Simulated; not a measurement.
A relaxation of cell and atoms of zincblende SnS with a PAW code, at the level r2SCAN. The starting cell comes from a relaxation with PBE.

```yaml
crystal:
  lattice:
    - [0.0, 3.2631278883, 3.2631278883]
    - [3.2631278883, 0.0, 3.2631278883]
    - [3.2631278883, 3.2631278883, 0.0]
  atoms:
    - { symbol: Sn, position: [0.0, 0.0, 0.0] }
    - { symbol: S, position: [0.25, 0.25, 0.25] }
kpoints:
  mp_grid: { grid: [6, 6, 6] }
hamiltonian:
  xc: r2scan
scf:
  occupations: { method: fermi_dirac, width: 0.02 }
relax:
  f_tol: 0.005
  cell: {}
output:
  write_density: true
  write_potential: true
  elf: true
  volumetric_format: npy
```

Some lines of the output have been replaced by numbered gaps.
```
Pseudopotential: Sn, paw, valence charge 14, recommended cutoff 500 eV (meta_gga)
Pseudopotential: S, paw, valence charge 6, recommended cutoff 500 eV (meta_gga)
Functional definition: r2SCAN
Crystal: 2 atoms, lattice volume = 69.492 Å³
Basis set: ecut = 500 eV, 1807 PW (Γ)
[1]
Symmetry: 24 space group operations
Space group: F-43m (ITA 216)
[2]
relax step 1: F+E_penalty+E_count = -6944.63735811 eV  P = -0.789 GPa  Ω = 69.492 Å³
--- Relaxed structure (3 steps of the walk, 3 accepted, 1 SCFs on fresh bases) ---
[3]
```

Problem. What stood in the gaps? They hold the relaxed structure, the count of irreducible k points, the band count.

Solution.
```
[1]
Bands: 14, of which v1, the nominal top of the filled ones, is band 10 counted from 1 (9 counted from 0)
[2]
k-points: 16 of 216 (time reversal used)
[3]
  F+E_penalty+E_count = -6944.64105031 eV
  cell:  # Å, volume = 68.0326 Å³
    - [0.000000, 3.240129, 3.240129]
    - [3.240129, 0.000000, 3.240129]
    - [3.240129, 3.240129, 0.000000]
  atoms:
    - { symbol: Sn, position: [0.000000, 0.000000, 0.000000] }
    - { symbol: S, position: [0.250000, 0.250000, 0.250000] }
```
Only the leading digits can be foreseen; the rest is this run's record.

In 3 steps the volume changed by -2.1 %; between the first SCF and the last, each on a basis chosen for its cell, the energy fell by 1.8 meV an atom. At the end: it is cubic, F-43m (No. 216); conventional cell a = 6.480 Å, 34.02 Å³ an atom. Around Sn lie 4 S at 2.81 Å; around S lie 4 Sn at 2.81 Å.

Command: `dft run input.yaml --threads 2 --pin off --max-ram 2211MiB --backend cpu --events-out ev --progress --plain --runs-dir out`. Wall time 8.2 s on 2 threads of Arm Neoverse V2, on a shared host, load about 0.3 per core; peak host memory 0.53 GiB.

No spin polarisation. The prototype was imposed, so other structures may be more stable.

The runs are scalar-relativistic, without spin-orbit coupling.
